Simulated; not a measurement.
# Stack of 1T-SrClI under Bi2Te2Se quintuple layer, shifted by a third of the diagonal in a perpendicular field

Aim: how the stack of 1T-SrClI under Bi2Te2Se quintuple layer, shifted by a third of the diagonal screens a field along its normal, and what the field does to its bands. A positive field points along +c.

Method: plane-wave DFT, PBE-D3(BJ), built-in PAW, in the first sound run; inputs show where later runs differ.

This is a report of a sequence of runs, with most program output left out.

## 1. Starting point

The cell holds 8 atoms: 1 I, 1 Sr, 1 Cl, 2 Te, 2 Bi and 1 Se. Cell: a = 4.308 Å, b = 4.308 Å, c = 59.157 Å, α = 90.0°, β = 90.0°, γ = 120.0°. Regions: layer 1: 1T-SrClI, 3 atoms (1 I, 1 Sr and 1 Cl); layer 2: Bi2Te2Se quintuple layer, 5 atoms (2 Te, 2 Bi and 1 Se). Vacuum lies along c.

## 2. Relaxation

The starting cell is a guess, so the in-plane lattice and the atoms are relaxed first, with the slab cut off from its images along the normal.

input.yaml

```yaml
crystal:
  lattice:
    - [4.3076075, 0.0, 0.0]
    - [-2.15380375, 3.7304975245, 0.0]
    - [0.0, 0.0, 59.1574781052]
  atoms:
    - { symbol: I, position: [0.6666666667, 0.3333333333, 0.3811859586] }
    - { symbol: Sr, position: [0.0, 0.0, 0.4173617225] }
    - { symbol: Cl, position: [0.3333333333, 0.6666666667, 0.4430120915] }
    - { symbol: Te, position: [0.6666666667, 0.3333333333, 0.4971049992] }
    - { symbol: Bi, position: [0.0, 0.0, 0.5249966547] }
    - { symbol: Se, position: [0.3333333333, 0.6666666667, 0.5579595203] }
    - { symbol: Bi, position: [0.6666666667, 0.3333333333, 0.5909223859] }
    - { symbol: Te, position: [0.0, 0.0, 0.6188140414] }
  periodic: [true, true, false]
kpoints:
  mp_grid: { grid: [12, 12, 1] }
hamiltonian:
  xc: pbe
  dispersion: d3bj
scf:
  occupations: { method: fermi_dirac, width: 0.05 }
  convergence: { dr2_threshold: 1.0e-09 }
relax:
  f_tol: 0.004
  max_steps: 90
  cell: {}
output:
  write_potential: true
  write_density: true
  volumetric_format: npy
```

Run with:

```console
$ dft run input.yaml --threads 4 --pin off --max-ram 12288MiB --backend cpu --events-out ev --progress --plain --runs-dir out
```

Wall time 4.3 min (4 threads of Arm Neoverse V2, shared host); peak memory 2.3 GiB.

The steps of the relaxation:

```csv
step,energy less that of the first step (eV),largest force component (eV/Å),volume (Å³)
1,0.0000,1.1080,950.63
2,-0.0390,0.9845,956.29
3,-0.1677,0.0474,967.83
4,-0.1679,0.0667,966.93
5,-0.1700,0.0086,969.05
6,-0.1700,0.0015,969.42
7*,-0.1706,0.0014,969.42
```

Relaxation steps marked * repeat the geometry before them on a plane-wave basis chosen anew for their cell, so energy and pressure can jump there.

The run keeps the 6 symmetry operations that it works with, so distortions that break them were not tested.

```csv
cell as run,before,after,change
a (Å),4.308,4.350,+1.0 %
b (Å),4.308,4.350,+1.0 %
```

The atoms that moved most (Å, along periodic axes as changes of fractional coordinates times the final cell, across vacuum about the mean position):

```csv
atom,dx,dy,dz,length
I1,0.000,0.000,0.346,0.346
Bi7,0.000,0.000,-0.273,0.273
Sr2,0.000,0.000,0.228,0.228
Te8,0.000,0.000,-0.179,0.179
Se6,0.000,0.000,-0.139,0.139
Cl3,0.000,0.000,0.115,0.115
Te4,0.000,0.000,-0.093,0.093
```

The lattice constant a goes from 4.308 to 4.350 Å.

## 3. Atoms held, field 0, start network

A sawtooth potential applies the field, turning back in the middle of the vacuum. With the dipole correction the typed value is the field outside the slab. The induced dipole is small, so the SCF threshold is tight.

The cell differs from the one that the last finished run ended in (c 59.157 → 31.533 Å).

input.yaml

```yaml
crystal:
  lattice:
    - [4.3499738028, 0.0, 0.0]
    - [-2.1749869014, 3.767187819, 0.0]
    - [0.0, 0.0, 31.5329130732]
  atoms:
    - { symbol: I, position: [0.6666666667, 0.3333333333, 0.285416066] }
    - { symbol: Sr, position: [0.0, 0.0, 0.349559002] }
    - { symbol: Cl, position: [0.3333333333, 0.6666666667, 0.3941017161] }
    - { symbol: Te, position: [0.6666666667, 0.3333333333, 0.488981036] }
    - { symbol: Bi, position: [0.0, 0.0, 0.5440936267] }
    - { symbol: Se, position: [0.3333333333, 0.6666666667, 0.6016744767] }
    - { symbol: Bi, position: [0.6666666667, 0.3333333333, 0.6592679626] }
    - { symbol: Te, position: [0.0, 0.0, 0.714583934] }
kpoints:
  mp_grid: { grid: [12, 12, 1] }
  band_path:
    path: [[0, 0, 0], [0.5, 0, 0], [0.33333333, 0.33333333, 0], [0, 0, 0]]
    npoints: 16
hamiltonian:
  xc: pbe
  dispersion: d3bj
scf:
  occupations: { method: fermi_dirac, width: 0.02585 }
  convergence: { dr2_threshold: 1.0e-10 }
efield:
  axis: 3
  dipole_correction: true
  ramp_position: 0.97
  ramp_width: 0.06
  amplitude: 0
output:
  dos: { projected: true, e_range: [-6, 5] }
  bader: true
  write_potential: true
  write_density: true
  volumetric_format: npy
  elf: true
```

The job ended after 57 s (4 threads; peak memory 1.8 GiB).

This step gave:

```yaml
dipole_along_the_normal: 0.04054 e·Å
gap_along_the_path: 0.8095 eV
smallest_direct_gap_along_the_path: 1.130 eV
step_between_the_vacuum_levels: -0.4477 eV
ionisation_energy_upper_face: 5.547 eV
electron_affinity_upper_face: 4.737 eV
ionisation_energy_lower_face: 5.995 eV
gap_the_smaller_of_path_and_mesh: 0.8085 eV
```

Running mean over a fixed 2.8 Å (it still follows the layers) of the planar mean; the ramp of the sawtooth is left out. Table of electron's electrostatic potential energy less the Fermi level by z:

z (Å), electron's electrostatic potential energy less the Fermi level (eV) and a bar from the least value:
```
      3.5       5.55 ##############################
      4.0       5.55 ##############################
      4.5       5.55 ##############################
      5.0       5.55 ##############################
      5.5       5.54 ##############################
      6.0       5.51 ##############################
      6.5       5.34 #############################
      7.0       4.69 ############################
      7.5       3.65 #########################
      8.0       2.55 ######################
      8.5       1.32 ###################
      9.0       0.12 ################
      9.5      -2.00 ##########
     10.0      -4.21 #####
     10.5      -5.19 ##
     11.0      -5.75 #
     11.5      -6.06 
     12.0      -5.09 ###
     12.5      -2.32 ##########
     13.0       0.01 ################
     13.5       0.89 ##################
     14.0       1.76 ####################
     14.5       1.96 #####################
     15.0       0.82 ##################
     15.5      -1.11 #############
     16.0      -3.43 #######
     16.5      -4.58 ####
     17.0      -5.08 ###
     17.5      -5.06 ###
     18.0      -4.54 ####
     18.5      -3.14 ########
     19.0      -2.14 ##########
     19.5      -3.33 #######
     20.0      -4.63 ####
     20.5      -5.07 ###
     21.0      -5.02 ###
     21.5      -4.48 ####
     22.0      -3.18 #######
     22.5      -0.80 ##############
     23.0       1.08 ##################
     23.5       2.47 ######################
     24.0       3.27 ########################
     24.5       4.08 ##########################
     25.0       4.82 ############################
     25.5       5.03 #############################
     26.0       5.09 #############################
     26.5       5.10 #############################
     27.0       5.10 #############################
     27.5       5.10 #############################
     28.0       5.10 #############################
```

The density of states has structure finer than the step of the table below, so its rows give means over 0.2 eV, whole bins alone (the curve runs from -6 to 2.35 eV). Peaks (eV: height): -4.21: 19.5, -3.82: 21.3, -3.71: 52.4, -3.11: 11.9, -2.06: 19.9, -1.26: 18.3.

Density of states against energy, zero at the Fermi level of the run, which the smearing sets inside the gap; means over each step:

energy (eV), density of states (states/eV a cell) and a bar:
```
     -5.0        0.0 
     -4.8        1.4 ##
     -4.6        2.2 ####
     -4.4        2.6 ####
     -4.2        7.9 #############
     -4.0        6.7 ###########
     -3.8       18.2 ##############################
     -3.6        6.5 ###########
     -3.4        4.6 ########
     -3.2        5.4 #########
     -3.0        5.3 #########
     -2.8        6.3 ##########
     -2.6        7.2 ############
     -2.4        7.3 ############
     -2.2        9.5 ################
     -2.0       12.1 ####################
     -1.8        5.4 #########
     -1.6        5.9 ##########
     -1.4        5.9 ##########
     -1.2        9.8 ################
     -1.0        7.7 #############
     -0.8        6.0 ##########
     -0.6        5.6 #########
     -0.4        1.7 ###
     -0.2        0.0 
      0.0        0.0 
      0.2        0.0 
      0.4        0.0 
      0.6        0.1 
      0.8        0.3 
      1.0        0.6 #
      1.2        2.0 ###
      1.4        3.2 #####
      1.6        3.9 ######
      1.8        5.2 #########
      2.0        4.6 ########
      2.2        3.2 #####
```

Projected DOS per atom over height of the atomic layer and energy from the Fermi level. Layers: I Sr Cl Te Bi Se Bi Te from below.

Ten even steps from '0' (0.0 states/eV) to '9' (7.8 states/eV), each cell a mean:
```
00011011
00011011
00001010
00000000
00000000
00000000
00000000
00010101
00020202
10020202
30000000
70010001
20011111
20000100
00011111
00400100
00900100
00300000
00000000
00000000
00000000
00000000
```
Columns: height of the atomic layer (Å) from 9 to 22.5 (not evenly spaced); rows upwards: energy from the Fermi level (eV) from -5.96 to 2.32.

Electronic bands along the path, in eV, zero at the Fermi level of the run, which the smearing sets inside the gap:

```csv
point,band 53,band 54,band 55,band 56,band 57,band 58,band 59,band 60
Γ,-1.12,-0.81,-0.81,-0.79,0.37,1.31,1.31,1.97
halfway,-1.40,-1.28,-0.88,-0.47,1.09,1.95,2.36,2.62
M,-1.60,-1.25,-1.04,-1.01,1.28,2.13,2.27,2.75
halfway,-1.94,-1.25,-1.08,-0.68,1.89,1.93,2.43,3.18
K,-2.06,-1.50,-0.75,-0.75,1.70,2.59,2.60,3.53
halfway,-1.59,-1.08,-0.69,-0.66,1.57,1.86,2.26,2.73
Γ,-1.12,-0.81,-0.81,-0.79,0.37,1.31,1.31,1.97
```

Electrostatic potential energy in the ca plane at fractional y = 0.333, with atoms of I and Te and Bi within 0.2 Å of it. With pseudopotentials it is smooth inside the atoms' cores, unlike the true potential.

Values in units of 1e0 eV, 6 rows by 16 columns, each cell a mean:
```
 6.7  6.7  6.7  6.7  6.7  5.7 -4.3 -7.5  2.0  2.4  4.3  5.5  0.8 -9.0 -1.8  3.3
 6.7  6.7  6.7  6.7  6.7  4.1 -8.2 -5.1 -0.7  4.0  4.8  5.3 -6.1  4.6 -7.0  4.4
 6.7  6.7  6.7  6.7  6.7  4.5 -9.5 -8.6  0.1  3.8  4.8  5.4 -5.4 -0.4 -7.0  4.4
 6.7  6.7  6.7  6.7  6.7  6.1  0.0 -2.7  2.0  1.7  4.0  5.5  3.0 -5.0  0.5  2.4
 6.7  6.7  6.7  6.7  6.7  6.6  5.9  4.4  0.0 -1.4  2.3  5.3  5.7  4.5  1.1 -1.6
 6.7  6.7  6.7  6.7  6.7  6.5  5.5  4.0  0.4 -0.8  2.8  5.4  5.4  3.9  1.4 -0.8
```
Columns run along c (16.0 Å, from fractional 0.06 to 0.57 of the cell; values clipped at the 3rd and 97th percentile), rows up along a (4.3 Å). Atoms in or near the plane, at fractional coordinates: I at (0.29, 0.67), Te at (0.49, 0.67).

ELF in the ca plane at fractional y = 0.333, with atoms of I and Te and Bi within 0.2 Å of it. It is the smooth field of the valence electrons, not physical close to the nuclei.

Ten even steps from '0' (0.00) to '9' (0.79), each cell a mean:
```
00125799999851000233101688777642212333234444
00247998777985100000005986556763100112355554
01258986335798410000028973014664100012553125
01368985343798510000039962003564100013552214
01258997435798400000028974114664100012553235
00247998778985100110004887556763100112355554
00024799999841000243101588777642212343234444
00001246676310001467410135554333323566421234
00000000111001111478620001112234334688631125
00000001111001111478620001122333334688631125
00001357787410001366410146665433323566422234
```
Columns run along c (16.0 Å, from fractional 0.19 to 0.70 of the cell), rows up along a (4.3 Å). Atoms in or near the plane, at fractional coordinates: I at (0.29, 0.67), Te at (0.49, 0.67), Bi at (0.66, 0.67).

Valence density in the ca plane at fractional y = 0.333, with atoms of I and Te and Bi within 0.2 Å of it. It is the smooth field of the valence electrons, not physical close to the nuclei.

Ten steps, logarithmic in the rise over the least value, from '0' (0 e/Å³) to '9' (16 e/Å³), each cell a mean:
```
00000012222110000000000012222111000011112222
00000123454211000000000124543211000001134553
00000136886321000000001247885311000001257775
00000237998421000000001248996321000001257876
00000135886321000000001236885311000001246775
00000123443211000000000123443211000001124543
00000011222110000000000011222111100111112221
00000000111000111111000000111111111111111111
00000000000001111111100000000111111121100001
00000000000001111111100000001111111111100001
00000000111100011111000001111111111111111111
```
Columns run along c (16.0 Å, from fractional 0.19 to 0.70 of the cell), rows up along a (4.3 Å). Atoms in or near the plane, at fractional coordinates: I at (0.29, 0.67), Te at (0.49, 0.67), Bi at (0.66, 0.67).

The gap is 0.81 eV, with the valence edge 5.55 eV and the conduction edge 4.74 eV under the upper vacuum level. Spin-orbit coupling, left out in this run, matters for the bands of elements this heavy.

## 4. Single point, field 0.03 V/Å

input.yaml, as its differences from that of step 3:

```diff
@@ -30,6 +30,4 @@
   ramp_width: 0.06
-  amplitude: 0
+  amplitude: 0.03
 output:
-  dos: { projected: true, e_range: [-6, 5] }
-  bader: true
   write_potential: true
@@ -37,2 +35 @@
   volumetric_format: npy
-  elf: true
```

Elapsed: 52 s, on 4 threads; peak memory 1.6 GiB; 3.4 min of CPU time.

The dipole is 0.0783 e·Å, 0.0378 e·Å from its value without field, and the gap 0.808 eV.

## 5. Atoms held, field -0.03 V/Å

input.yaml, as its differences from that of step 4:

```diff
@@ -30,3 +30,3 @@
   ramp_width: 0.06
-  amplitude: 0.03
+  amplitude: -0.03
 output:
```

Elapsed: 54 s, on 4 threads; peak memory 1.6 GiB.

The dipole is 0.00276 e·Å, -0.0378 e·Å from its value without field, and the gap 0.809 eV.

## 6. Atoms held, field 0.15 V/Å

input.yaml, as its differences from that of step 5:

```diff
@@ -30,3 +30,3 @@
   ramp_width: 0.06
-  amplitude: -0.03
+  amplitude: 0.15
 output:
```

The job ended after 51 s (4 threads; peak memory 1.6 GiB; 3.3 min of CPU time).

The dipole is 0.229 e·Å, 0.189 e·Å from its value without field, and the gap 0.807 eV.

## 7. Single point, field 0.25 V/Å

input.yaml, as its differences from that of step 6:

```diff
@@ -30,3 +30,3 @@
   ramp_width: 0.06
-  amplitude: 0.15
+  amplitude: 0.25
 output:
```

Elapsed: 51 s, on 4 threads; peak memory 1.7 GiB; 3.3 min of CPU time.

The dipole is 0.355 e·Å, 0.315 e·Å from its value without field, and the gap 0.806 eV.

## 8. Atoms held, field -0.25 V/Å

input.yaml, as its differences from that of step 7:

```diff
@@ -30,4 +30,6 @@
   ramp_width: 0.06
-  amplitude: 0.25
+  amplitude: -0.25
 output:
+  dos: { projected: true, e_range: [-6, 5] }
+  bader: true
   write_potential: true
@@ -35 +37,2 @@
   volumetric_format: npy
+  elf: true
```

Run time: 63 s. Hardware: 4 threads; peak memory 1.8 GiB.

The dipole is -0.275 e·Å, -0.315 e·Å from its value without field, and the gap 0.809 eV.

## 9. Response, atoms held

This step: plane-wave DFT, PBE-D3(BJ), built-in PAW; response to a field along the normal, atoms held.

The dipoles give the slope, and the difference of two potentials shows where the field is screened.

Numbers from this step:

```yaml
equivalent_conductor_thickness_p_eps_0ae: 13.91 Å
distance_between_the_outer_atoms: 13.53 Å
```

The dipole of the cell by applied field:

```csv
applied field (V/Å),dipole of the cell (e·Å)
-0.250,-0.275
-0.030,0.00276
0.000,0.0405
0.030,0.0783
0.150,0.229
0.250,0.355
```

Local field over the applied field, running mean. From the potentials at -0.03 and 0.03 V/Å; running mean over 2.5 Å. The local field over applied field by z:

```csv
z (Å),local field over applied field
5,0.996
6,0.965
7,0.793
8,0.463
9,0.197
10,0.195
11,0.270
12,0.315
13,0.396
14,0.383
15,0.208
16,0.0408
17,0.0204
18,0.0382
19,0.0422
20,0.0382
21,0.0189
22,0.0399
23,0.240
24,0.585
25,0.874
26,0.979
27,0.997
```

Electrons, planar mean, per unit field. The induced electron density by z:

z (Å), induced electron density (e/Å³ per V/Å) and a bar from the least value:
```
        5    0.00001 ##############
        6    0.00016 ##############
        7    0.00124 ####################
        8    0.00341 ##############################
        9    0.00057 ################
       10   -0.00149 #######
       11    0.00008 ##############
       12    0.00002 ##############
       13   -0.00173 #####
       14    0.00140 ####################
       15    0.00153 #####################
       16    0.00038 ################
       17   -0.00056 ###########
       18    0.00009 ##############
       19   -0.00001 ##############
       20   -0.00011 #############
       21    0.00064 #################
       22   -0.00044 ############
       23   -0.00153 ######
       24   -0.00285 
       25   -0.00067 ##########
       26   -0.00010 #############
       27   -0.00001 ##############
```

The smaller of the gaps on the path and on the k-mesh, counted as 0 under 0.03 eV. Gap against applied field:

```csv
applied field (V/Å),gap (eV)
-0.250,0.809
-0.030,0.809
0.000,0.808
0.030,0.808
0.150,0.807
0.250,0.806
```

By hand: between -0.03 and 0.03 V/Å the dipole changes by 0.07556 e·Å, a slope of 1.259 e·Å²/V. A perfect conductor of thickness t has p = ε₀AEt, so t = 180.95 × 1.259 / 16.387 = 13.91 Å (e/ε₀ = 180.95 V·Å, A in Å²).

The induced dipole is that of a conductor 13.91 Å thick.

[end of part 1 of 2]

[Logs are printed without paths, hosts, clocks, repeated set-up lines and the standing remarks that a program may print on its own settings, such as how far it seeks lower states.]

[Hosts, paths, dates, database ids (printed as entryN), source tags and the programs' standing remarks are cut or masked in the printed files.]

[Maps of the electrostatic potential energy from the program leave out the sawtooth potential of an applied field or a dipole correction, so their vacuum need not be flat; planar profiles and work functions include it.]

[The density of states shown here was stored with 400 of the rows of the run's finer table, so its peaks can read low, often by over a quarter, or be missed, and its means over a window can be off by a tenth or more.]
